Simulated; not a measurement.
# BiP2: competing structures

These are results of an electronic-structure code, DFT PBE, scalar-relativistic, plane waves, PAW, not measurements. Settings: cutoff 420 eV, Γ-centred meshes spaced at most about 0.3 Å⁻¹, and about 0.25 Å⁻¹ or finer for metals (2π included), Gaussian smearing. No spin polarisation.

The zero of energy is the elements' standard structures at the same level; no fitted shifts are applied. The references include black phosphorus.

These are static total energies at zero pressure. The comparison covers the computed candidates alone. These runs have no spin–orbit coupling, which can matter for Bi. In R-3m, Fm-3m an odd number of electrons in the primitive cell allows no gap without spin; a larger cell or a magnetic state could open one. The reference form of P is held partly by dispersion forces, which this level lacks.

Invented guesses were relaxed alike, and ends that match in structure were merged. ΔE counts from the first row. Coordination counts P atoms around Bi (those within 1.25 times the shortest such distance or 1.15 times the sum of covalent radii; a plus sign parts nearer from farther groups). The ends were matched against large subsets of the Crystallography Open Database and the Materials Project, so a missing match doesn't prove that a structure is unreported.

```csv
#,reached from,type and space group,atoms,Å³/atom,coordination,ΔE (meV/atom),gap on mesh (eV),in databases
1,"4-, 6-connected net, elements by coordination",R-3m (No. 166),3,27.4,Bi 6,0,0.00,no match
2,random cell with space group Pmc2_1,Pmma (No. 51),6,30.8,Bi 2,84,0.00,no match
3,"4-, 6-connected net, elements by coordination",P4/mbm (No. 127),6,25.4,Bi 4,108,0.00,no match
4,SiS2 type (I-42d),I-42d (No. 122),6,24.9,Bi 4+4,126,0.00,no match
5,fluorite type (Fm-3m),"fluorite, Fm-3m (No. 225)",3,25.3,Bi 8,567,0.00,no match
```

The lowest: Space group R-3m (No. 166), trigonal, a = 4.463 Å, c = 14.317 Å. Bi has 6 P at 2.90 Å; P has 1 P at 2.10 Å and 3 Bi at 2.90 Å. Its energy over the elements is +0.22 eV/atom. It can't be a ground state, since the elements alone are lower. An observed structure of this formula, if there is one, may be missing.

```cif
data_structure
_symmetry_space_group_name_H-M 'R-3m:H'
_symmetry_Int_Tables_number 166
_cell_length_a 4.4630
_cell_length_b 4.4630
_cell_length_c 14.3173
_cell_angle_alpha 90.000
_cell_angle_beta 90.000
_cell_angle_gamma 120.000
_cell_volume 246.97
loop_
_atom_site_label
_atom_site_type_symbol
_atom_site_symmetry_multiplicity
_atom_site_Wyckoff_symbol
_atom_site_fract_x
_atom_site_fract_y
_atom_site_fract_z
_atom_site_occupancy
Bi1 Bi 3 a 0.00000 0.00000 0.00000 1
P1 P 6 c 0.33333 0.66667 0.09341 1
```

The second: Space group Pmma (No. 51), orthorhombic, a = 4.953 Å, b = 5.457 Å, c = 6.849 Å. Bi has 2 P at 2.75 Å and 2 Bi at 3.23 Å; around P lie 1 P at 2.17 Å, 2 P at 2.50 Å and 1 Bi at 2.75 Å. Counting P atoms around Bi, the first has Bi 6 and the second has Bi 2. The first and the second both hold P–P pairs. Cells relaxed within their symmetry can be saddle points.

```
Bi P
1.0
     4.95250    0.00000    0.00000
     0.00000    5.45679    0.00000
     0.00000    0.00000    6.84909
Bi P
2 4
Direct
  0.75000 0.00000 0.34904
  0.25000 0.00000 0.65096
  0.75000 0.30148 0.02721
  0.75000 0.69852 0.02721
  0.25000 0.30148 0.97279
  0.25000 0.69852 0.97279
```

Some structure types and database cells were kept out of the candidates from the start, so a known form may be missing.
